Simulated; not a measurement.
Structures of SiC₃: which is lowest?

Plane-wave DFT with scalar-relativistic PAW potentials, cutoff 420 eV, Γ-centred meshes chosen by cell and gap, Gaussian smearing with energies taken to zero width. Every cell was relaxed (cell and atoms) in a run of its own, within the symmetry of its start. Functional: PBE.

Relaxed structures (starts from databases or built by putting these elements on another compound's sites):
A. I4/mmm, 4 atoms in the computed cell, a = 2.546 Å, c = 14.308 Å; sites (symmetry × multiplicity) Si 4/mmm × 2, C -4m2 × 4 + 4/mmm × 2; start: built
B. R-3m, 4 atoms in the computed cell, a = 3.816 Å, c = 9.192 Å; sites (symmetry × multiplicity) Si -3m × 3, C .2/m × 9; start: built

**Question.** Rank them by energy. Could pressure change the order?

**Answer.**
```csv
structure,group,E − E(lowest) (meV/atom),V (Å³/atom),gap on mesh (eV)
B,R-3m,0.0,9.66,0.00
A,I4/mmm,79,11.59,0.00
```

B is lowest, 79 meV/atom under A. The lowest is also the densest of these, so pressure wouldn't bring one of the others in at first order. Other structures may lie lower than all of these, and vibrations aren't counted.

Of two timed runs behind this (PBE cell relaxation; inputs of 4 atoms), the shorter needed 26 s of wall time and the longer 5.5 min, on one thread of Intel Xeon Platinum 8488C (Sapphire Rapids). The hosts were shared, and the program was a development build.
